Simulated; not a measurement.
Tubes are rolled from the relaxed GaAs monolayer (P3m1, bond 2.41 Å, gap on the mesh 1.12 eV), with Ga inside where it is buckled; atoms and period are relaxed, and energies count from the flat sheet.

All numbers below come from an electronic-structure code, DFT PBE, scalar-relativistic, plane waves, PAW.

Cutoff 420 eV, Gaussian smearing of 0.05 eV, energies at zero smearing, symmetry of each start kept, no spin polarisation.

```tsv
start	atoms	k mesh	excess energy (meV/atom)	period (Å)	mean diameter (Å)	gap on the mesh (eV)	highest filled level or Fermi level under vacuum (eV)
(4,4)	16	1×1×12	-82.1	3.975	9.08	1.33	5.18
(5,5)	20	1×1×12	-72.9	3.986	11.29	1.37	5.28
```

Cost: 2 runs of about 37 core-minutes in all, on Arm Neoverse V1 (shared hosts).